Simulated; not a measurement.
ZnCdS₂, ordered on the wurtzite lattice (P3m1) with 4 atoms a cell at its r2SCAN geometry, run in a plane-wave code at 3 levels of theory. No spin polarisation and no zero-point or thermal motion; the cell was built from a prototype and may be hypothetical.

The r2SCAN input:
```yaml
crystal:
  lattice:
    - [3.9653043047, 0.0, 0.0]
    - [-1.9826521524, 3.4340542616, 0.0]
    - [0.0, 0.0, 6.5750963323]
  atoms:
    - { symbol: Zn, position: [0.3333333333, 0.6666666667, -0.0007104834] }
    - { symbol: Cd, position: [0.6666666667, 0.3333333333, 0.506132856] }
    - { symbol: S, position: [0.3333333333, 0.6666666667, 0.3530903318] }
    - { symbol: S, position: [0.6666666667, 0.3333333333, 0.8914872955] }
kpoints:
  mp_grid: { grid: [12, 12, 4] }
  band_path:
    path:
      - [0.0, 0.0, 0.0]
      - [0.5, 0.0, 0.0]
      - [0.3333333333, 0.3333333333, 0.0]
      - [0.0, 0.0, 0.5]
      - [0.5, 0.0, 0.5]
      - [0.3333333333, 0.3333333333, 0.5]
    npoints: 1
hamiltonian:
  xc: r2scan
scf:
  occupations: { method: fixed }
  n_extra_bands: 5
output:
  forces: true
  stress: true
  eigenvalues: true
```

Main results, then, where recorded, the levels near the gap in eV from the Fermi energy (columns number the bands from 0), one row a point of the path (Γ, M, K, A, L, H):
```
Crystal: 4 atoms, lattice volume = 89.534 Å³
Symmetry: 6 space group operations
Space group: P3m1 (ITA 156)
```
```
Basis set: ecut = 500 eV, 2249 PW (Γ)
Bands: 27, of which v1, the nominal top of the filled ones, is band 22 counted from 1 (21 counted from 0)
k-points: 69 of 576 (time reversal used)
Free energy (F): -13408.922674 eV
Fermi energy:    6.171042 eV
--- Forces (eV/Å), atoms counted from 1 ---
  atom   1  Zn      0.00000      0.00000      0.00398
  atom   2  Cd      0.00000      0.00000      0.00357
  atom   3  S       0.00000      0.00000    -0.00347
  atom   4  S       0.00000      0.00000    -0.00409
--- Stress (GPa, compression-positive) ---
       -0.011964       0.000000       0.000000
        0.000000      -0.011964       0.000000
        0.000000       0.000000       0.000077
  P = ⅓ Tr σ = -0.0080 GPa (-0.080 kbar)
```
```tsv
band_17	band_18	band_19	band_20	band_21	band_22	band_23	band_24
-0.998	-0.998	-0.247	0.000	0.000	1.884	3.449	6.724
-3.752	-3.065	-2.190	-1.628	-0.777	3.923	4.426	5.268
-3.709	-3.596	-2.236	-2.159	-1.840	4.522	5.720	5.922
-2.749	-0.785	-0.785	-0.247	-0.247	3.236	3.898	5.913
-4.289	-1.833	-1.717	-1.527	-1.219	3.555	3.924	5.234
-4.140	-3.087	-2.502	-1.449	-1.296	4.632	4.850	6.017
```

With r2SCAN the gap is 1.88 eV and direct, at Γ.

Q: In the first input these blocks are replaced (the band path and keys that only write files left aside):
```yaml
kpoints:
  mp_grid: { grid: [6, 6, 4] }
hamiltonian:
  xc: hse06
```
What comes out?

A:
```
Basis set: ecut = 420 eV, 1761 PW (Γ)
Bands: 27, of which v1, the nominal top of the filled ones, is band 22 counted from 1 (21 counted from 0)
k-points: 24 of 144 (time reversal used)
Exchange kernel: α = 0.2500, screened, ω = 0.2079 Å⁻¹, Wigner–Seitz truncation, v(0) = 1046.7470 eV·Å³, q-mesh 6×6×4
hybrid outer 1: dexx = +1.928e-2 eV, tail = 6.86e-5 eV
hybrid outer 2: dexx = +1.321e-6 eV, tail = 5.12e-8 eV, Δε = 3.31e-3 eV, ΔF = 7.89e-3 eV/Å
hybrid outer 3: dexx = +8.616e-10 eV, tail = 8.68e-10 eV, Δε = 1.53e-4 eV, ΔF = 2.05e-4 eV/Å
Free energy (F): -13385.471896 eV
Fermi energy:    5.771539 eV
--- Forces (eV/Å), atoms counted from 1 ---
  atom   1  Zn      0.00000      0.00000    -0.02311
  atom   2  Cd      0.00000      0.00000    -0.01920
  atom   3  S       0.00000      0.00000      0.13051
  atom   4  S       0.00000      0.00000    -0.08823
--- Stress (GPa, compression-positive) ---
        0.791556       0.000000       0.000000
        0.000000       0.791556       0.000000
        0.000000       0.000000       0.675870
  P = ⅓ Tr σ = 0.7530 GPa (7.530 kbar)
```
```tsv
band_17	band_18	band_19	band_20	band_21	band_22	band_23	band_24
-1.056	-1.056	-0.261	0.000	0.000	2.489	4.117	7.461
-3.974	-3.205	-2.278	-1.704	-0.820	4.629	5.131	5.936
-3.913	-3.745	-2.349	-2.265	-1.950	5.190	6.543	6.783
-2.933	-0.838	-0.838	-0.254	-0.254	3.923	4.550	6.596
-4.583	-1.907	-1.795	-1.588	-1.285	4.234	4.577	5.953
-4.406	-3.219	-2.644	-1.513	-1.337	5.337	5.542	6.730
```
With HSE06 the gap is 2.49 eV and direct, at Γ. With the atoms held, the mean pressure is +0.8 GPa (compression positive). (The program warns that its thresholds are loose for a hybrid's stress.)

Q: In the first input these blocks are replaced (the band path and keys that only write files left aside):
```yaml
kpoints:
  mp_grid: { grid: [6, 6, 4] }
hamiltonian:
  xc: pbe0
```
What comes out?

A:
```
Basis set: ecut = 420 eV, 1761 PW (Γ)
Bands: 27, of which v1, the nominal top of the filled ones, is band 22 counted from 1 (21 counted from 0)
k-points: 24 of 144 (time reversal used)
hybrid outer 1: dexx = +2.699e-2 eV, tail = 7.62e-5 eV
hybrid outer 2: dexx = +1.496e-6 eV, tail = 5.56e-8 eV, Δε = 3.34e-3 eV, ΔF = 6.45e-3 eV/Å
hybrid outer 3: dexx = +8.159e-10 eV, tail = 1.07e-9 eV, Δε = 2.22e-4 eV, ΔF = 2.45e-4 eV/Å
Free energy (F): -13385.277647 eV
Fermi energy:    5.404335 eV
--- Forces (eV/Å), atoms counted from 1 ---
  atom   1  Zn      0.00000      0.00000    -0.02029
  atom   2  Cd      0.00000      0.00000    -0.02028
  atom   3  S       0.00000      0.00000      0.12708
  atom   4  S       0.00000      0.00000    -0.08654
--- Stress (GPa, compression-positive) ---
        0.607125       0.000000       0.000000
        0.000000       0.607125       0.000000
        0.000000       0.000000       0.488055
  P = ⅓ Tr σ = 0.5674 GPa (5.674 kbar)
```
```tsv
band_17	band_18	band_19	band_20	band_21	band_22	band_23	band_24
-1.067	-1.067	-0.256	0.000	0.000	3.143	4.814	8.187
-4.031	-3.254	-2.307	-1.734	-0.834	5.332	5.847	6.643
-3.969	-3.806	-2.387	-2.301	-1.986	5.883	7.288	7.521
-2.984	-0.845	-0.845	-0.262	-0.262	4.612	5.253	7.313
-4.647	-1.930	-1.818	-1.609	-1.307	4.931	5.272	6.672
-4.468	-3.271	-2.695	-1.531	-1.354	6.056	6.249	7.443
```
The PBE0 gap is direct at Γ: 3.14 eV. The mean pressure at these positions is +0.6 GPa, compression counted positive. (The program warns that its thresholds are loose for a hybrid's stress.)

Small level splittings and stresses of the hybrids carry the error of their coarser meshes.

Totals of different functionals can't be compared.

Spin-orbit coupling is left out.

The meshes of the hybrids are coarse, so their gaps aren't converged to the digits shown.

Wall times with 4 atoms in the input: PBE band structure, 6.4 s; r2SCAN single point, 10 s; r2SCAN relaxation, 15 s; PBE relaxation, 28 s; HSE06 single point, 1.7 min; PBE0 single point, 1.7 min. They ran on 2 threads of Intel Xeon 6975P-C (Granite Rapids). Launch command: `dft run input.yaml --threads 2 --pin off --max-ram 2211MiB --backend cpu --events-out ev --progress --plain --runs-dir out`. Each time covers all that its run computed. The hosts were shared, and the program was a development build.
